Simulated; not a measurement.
# Structure optimisation: vanadium, omega (AlB2-type)

All numbers below come from DFT, PBE, plane waves (420 eV) with PAW, scalar-relativistic.

k-point mesh 9×9×12, Fermi-Dirac smearing 0.1 eV, no spin polarisation. Cell and atoms relax.

Starting structure:

```yaml
crystal:
  lattice:
    - [4.2751219178, 0.0, 0.0]
    - [-2.1375609589, 3.7023641851, 0.0]
    - [0.0, 0.0, 2.6206497356]
  atoms:
    - { symbol: V, position: [0.0, 0.0, 0.0] }
    - { symbol: V, position: [0.3333333333, 0.6666666667, 0.5] }
    - { symbol: V, position: [0.6666666667, 0.3333333333, 0.5] }
hamiltonian:
  xc: pbe
  pseudopotentials:
    kind: paw
    paw:
      V: "pseudopotentials/V.paw"
basis:
  ecutwfc: 420
  fft_grid_basis: typed
kpoints:
  mp_grid: { grid: [9, 9, 12], shift: [0, 0, 0] }
magnetization:
  spin_polarized: false
scf:
  occupations: { method: fermi_dirac, width: 0.1 }
relax:
  max_steps: 60
  f_tol: 0.01
  cell: {}
```

Problem. What cell does the relaxation end in?

Solution. P6/mmm with a = 4.453 Å, c = 2.390 Å (c/a = 0.537); 13.68 Å³ per atom against 13.83 at the start (-1.1 %).

Problem. How much energy does the relaxation gain?

Solution. 109.8 meV per atom.

Time and hardware: the PBE relaxation behind this (3 atoms in its input) took 66 s (wall time) on one thread (processor not recorded). The program was a development build.
